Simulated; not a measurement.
# (10−10) slabs of wurtzite InP: levels below vacuum by thickness and ending

Calculated with an electronic-structure code (density functional theory, PAW, plane waves); no spin–orbit coupling unless a column names it. Both faces alike, 1×1 cell, over 10 Å of vacuum, atoms relaxed with PBEsol at the bulk lattice; levels by HSE06 on a 3×4×1 mesh. Either level can be a surface state, most often on bare faces.

```
ending  thickness as cut (Å)  top filled level below vacuum (eV)  lowest empty level below vacuum (eV)  gap (eV)  PBEsol gap (eV)
  bare                  12.0                                5.55                                  3.86      1.69             0.92
  bare                  19.2                                5.56                                  3.93      1.63             0.82
  bare                  26.4                                5.56                                  3.95      1.60             0.77
```

Timing: 12 timed runs behind this (inputs of 4 to 32 atoms) took 2.1 s to 12 min of wall time each (median 9.2 s), on 7 to 8 threads of Arm Neoverse V2, plus one NVIDIA GB200 or GB300 GPU for 9 of the runs. The hosts were shared, so the times are rough. The program was a development build.
